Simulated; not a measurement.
The calculation used an electronic-structure code, DFT PBE, scalar-relativistic, plane waves, PAW. Several structures of GaAs2 were relaxed, and the powder pattern of one of them was computed from 10° to 70° in 2θ (λ = 1.5406 Å; lines under 1 % are left out).

Cu Kα1 powder pattern (kinematic, no thermal factors).
2θ (°) (relative intensity): 13.02 (7), 22.65 (16), 24.62 (1), 26.21 (20), 27.95 (2), 33.70 (53), 34.91 (18), 36.27 (100), 39.77 (35), 43.19 (8), 46.25 (17), 47.34 (28), 48.25 (9), 50.49 (18), 53.09 (15), 53.94 (8), 54.91 (3), 56.01 (3), 57.77 (4), 59.23 (1), 60.15 (5), 62.60 (9), 62.85 (6), 65.12 (13), 66.12 (15)

Question: Which structure gives it?
A.

Space group P-6m2 (No. 187). a = 3.835 Å, b = 3.835 Å, c = 5.390 Å, α = 90.00°, β = 90.00°, γ = 120.00°
```csv
atom,site,symmetry,x,y,z
Ga,1b,-6m2,0.0000,0.0000,0.5000
As,2h,3m.,0.3333,0.6667,0.7729
```

B.

Space group R-3m:H (No. 166). a = 4.027 Å, b = 4.027 Å, c = 32.450 Å, α = 90.00°, β = 90.00°, γ = 120.00°
```tsv
atom	site	symmetry	x	y	z
Ga	6c	3m	0.0000	0.0000	0.7347
As	6c	3m	0.0000	0.0000	0.8157
As	6c	3m	0.6667	0.3333	0.7128
```

C.

Space group Fm-3m (No. 225). a = 6.364 Å, b = 6.364 Å, c = 6.364 Å, α = 90.00°, β = 90.00°, γ = 90.00°
```
atom  site  symmetry       x       y       z
  Ga    4a      m-3m  0.0000  0.0000  0.0000
  As    8c      -43m  0.2500  0.7500  0.7500
```

D.

Space group P-62m (No. 189). a = 7.846 Å, b = 7.846 Å, c = 3.612 Å, α = 90.00°, β = 90.00°, γ = 120.00°
| atom | site | symmetry | x | y | z |
| --- | --- | --- | --- | --- | --- |
| Ga | 2c | -6.. | 0.3333 | 0.6667 | 0.0000 |
| Ga | 1b | -62m | 0.0000 | 0.0000 | 0.5000 |
| As | 3f | m2m | 0.3011 | 0.0000 | 0.0000 |
| As | 3g | m2m | 0.5383 | 0.0000 | 0.5000 |

Answer: D. Its strongest line, at 2θ = 36.27°, has d = λ/(2 sin θ) = 2.475 Å and is the (2 0 1) reflection of the conventional P-62m cell with a = 7.846 Å, c = 3.612 Å. The others have their strongest lines at 43.2° (A); 26.1° (B); 40.0° (C).

The cells needn't be stable.
